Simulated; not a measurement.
# Two states of EuAg2

```xyz
6
Lattice="-2.4060 3.7642 4.0574 4.7852 -0.0086 -0.0077 2.3925 3.7766 -4.0767" Properties=species:S:1:pos:R:3 pbc="T T T"
Ag    2.4232    4.1920   -2.6673
Ag    0.0428    3.3500    1.3890
Ag    2.3538    3.3079    2.6410
Ag    4.7954    4.2716   -1.3916
Eu    2.3163    5.6684    0.2769
Eu    2.3094    1.8119   -0.3437
```

Level: PBEsol; 420 eV; 3×5×3 (shifted by 0, 0, 0.5 steps) mesh; methfessel-paxton occupations (width 0.2304 eV); the program, fixed geometry.

State A: Eu5 up, Eu6 down (collinear spin). State B: Eu5 up, Eu6 up (collinear spin).

Question: Compare the two self-consistent states.

Answer: State B is lower by 3.4 meV an atom at zero smearing. So small a gap isn't resolved on this mesh where a state is a metal.

```
state  free energy (meV/atom)  largest moment in a small sphere (μB)  net moment (μB/cell)  gap on mesh (eV)  pressure (GPa)  largest force (eV/Å)
    A                     3.3                                   6.77                  0.01             metal            -2.1                  0.80
    B                     0.0                                   6.79                 14.13             metal            -2.2                  0.80
```

Origin: a strained cell with displaced atoms, so it need not be a known compound. Caveats: the k mesh is coarse if the cell is a metal; wide smearing; f shells without a U or exact exchange are poorly placed.

Cost: of two timed runs behind this (inputs of 6 atoms), the shorter needed 2.1 min of wall time and the longer 2.4 min, on one thread of Arm Neoverse V2. Launch command: `dft run input.yaml --threads 1 --pin off --max-ram 2560MiB --backend cpu --events-out ev --progress --plain --runs-dir out`. The hosts were shared, so the times are rough. The program was a development build.
